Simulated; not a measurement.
Input

```yaml
crystal:
  lattice:
    - [0.0, 3.0799760835, 3.0799760835]
    - [3.0799760835, 0.0, 3.0799760835]
    - [3.0799760835, 3.0799760835, 0.0]
  atoms:
    - { symbol: Au, position: [0.125, 0.125, 0.125] }
    - { symbol: Au, position: [0.875, 0.875, 0.875] }
hamiltonian:
  xc: pbe
  pseudopotentials:
    kind: paw
    paw:
      Au: "pseudopotentials/Au.paw"
basis:
  ecutwfc: 420
  fft_grid_basis: typed
kpoints:
  mp_grid: { grid: [10, 10, 10], shift: [0, 0, 0] }
magnetization:
  spin_polarized: false
scf:
  occupations: { method: fermi_dirac, width: 0.1 }
  lower_state_search: "off"
output:
  stress: true
```

Terminal output

```
Engine: dft, x86_64-unknown-linux-gnu
Pseudopotentials: kind: paw
Pseudopotential: Au, paw, valence charge 19, recommended cutoff 420 eV (normal) 
Functional definition: PBE
  parameter kappa = 0.804
  parameter beta = 0.06672455060314922
  exchange = pbe_x(kappa = kappa, mu = beta*pi^2/3)
  correlation = pbe_c(beta = beta)
Crystal: 2 atoms, lattice volume = 58.435 Å³
Basis set: ecut = 420 eV, 1139 PW (Γ)
Bands: 23, of which v1, the nominal top of the filled ones, is band 19 counted from 1 (18 counted from 0)
Symmetry: 48 space group operations
Space group: Fd-3m (ITA 227), of the structure as read, at distance tolerance 3.9e-5 Å
k-points: 47 of 1000
Non-local potential: Au, projectors of the file, l = 0: 3, l = 1: 2, l = 2: 2, l = 3: 1
PAW form: soft (Blöchl's): semilocal exchange-correlation on the pseudo side does not see the compensation charge
PAW one-centre angular grid: Au, 590 points (default); XC on 64 Gauss nodes
Initial density: superposition of atomic densities (neutral atoms: chi_scale 0, normalization atom), corrected by the library's trained network
Initial wavefunctions: pseudopotential atomic-orbital guess
Functional: x = pbe(κ = 0.804, μ = 0.2195149727645171), c = pbe(β = 0.06672455060314922)
SCF iter   1: F=—  HF=-26297.235461 eV  |F-HF|=—  |Δ(HF+E_count)|=         —  Δρ=3.36e-3  dr2=7.83e-3  ethr=1.77e-3  ⟨swp⟩=5.9  Hψ=4299  notcnv=0
SCF iter   2: F=—  HF=-26297.236393 eV  |F-HF|=—  |Δ(HF+E_count)|=   9.32e-4  Δρ=1.12e-3  dr2=8.64e-4  ethr=2.06e-5  ⟨swp⟩=2.2  Hψ=1946  notcnv=0
SCF iter   3: F=—  HF=-26297.236496 eV  |F-HF|=—  |Δ(HF+E_count)|=   1.03e-4  Δρ=3.14e-4  dr2=2.78e-5  ethr=2.27e-6  ⟨swp⟩=2.0  Hψ=1586  notcnv=0
SCF iter   4: F=—  HF=-26297.236561 eV  |F-HF|=—  |Δ(HF+E_count)|=   6.42e-5  Δρ=6.67e-5  dr2=1.53e-6  ethr=7.30e-8  ⟨swp⟩=2.0  Hψ=1970  notcnv=0
iter 5 did not close the SCF: its close was put off for the readings that it lacked (scf_convergence_deferred on its scf_iter line)
SCF iter   5: F=-26297.236564 eV  HF=-26297.236564 eV  |F-HF|=1.08e-7  |Δ(HF+E_count)|=   3.60e-6  Δρ=1.33e-5  dr2=8.52e-8  ethr=4.03e-9  ⟨swp⟩=2.0  Hψ=1968  notcnv=0
SCF iter   6: F=-26297.236564 eV  HF=-26297.236564 eV  |F-HF|=9.82e-11  |Δ(HF+E_count)|=   1.61e-7  Δρ=1.82e-6  dr2=1.83e-9  ethr=2.24e-10  ⟨swp⟩=2.4  Hψ=3805  notcnv=0
SCF 1 converged in 6 iterations: F = -26297.236564 eV  dr2 = 1.83e-9
SCF converged after 6 iterations
Free energy (F): -26297.236564 eV
Harris-Foulkes:  -26297.236564 eV  (|F-HF|=9.82e-11)
Internal energy: -26297.213170 eV  (E = F + TS)
E sigma→0 (E₀):  -26297.224867 eV
Entropy (-TS):   -0.023394 eV (-11.697 meV/atom)
Fermi energy:    9.312477 eV
--- Per-component energies (eV) ---
  E_band       = -798.478970
  E_kinetic    = 1209.348674
  E_local      = -5598.753784  (includes V_loc(G=0)·N_el)
  E_nonlocal   = 148.909504
  E_hartree    = 2357.107629
  E_xc         = -453.539716
  E_vxc        = -546.789472  (∫ρ·V_xc dr)
  E_paw        = -19414.467054  (= ΣΔE_a)
  E_vpaw       = -725.408505  (= ΣTr[D̂ρ^β])
  E_aug_tail   = 0.002840  (compensation charges beyond the density's cutoff)
  E_ewald      = -4545.821263
  E_smearing   = -0.023394  (= −TS)
  E_closure    = 0.000000  (closes the sum)
  Σ components = -26297.236564   (vs F -26297.236564, Δ=0.00e0)
--- Stress (GPa, compression-positive) ---
        0.010635       0.000000      -0.000000
       -0.000000       0.010635      -0.000000
        0.000000      -0.000000       0.010635
  P = ⅓ Tr σ = 0.0106 GPa (0.106 kbar)
```

Command:

```sh
dft run input.yaml --threads 1 --pin off --max-ram 3584MiB --backend cpu --events-out ev --progress --plain --runs-dir out
```

On 1 thread of Intel(R) Xeon(R) Platinum 8259CL CPU @ 2.50GHz (Skylake/Cascade Lake) (shared host) this took about 5.1 s of wall time and 4.2 s of CPU time.
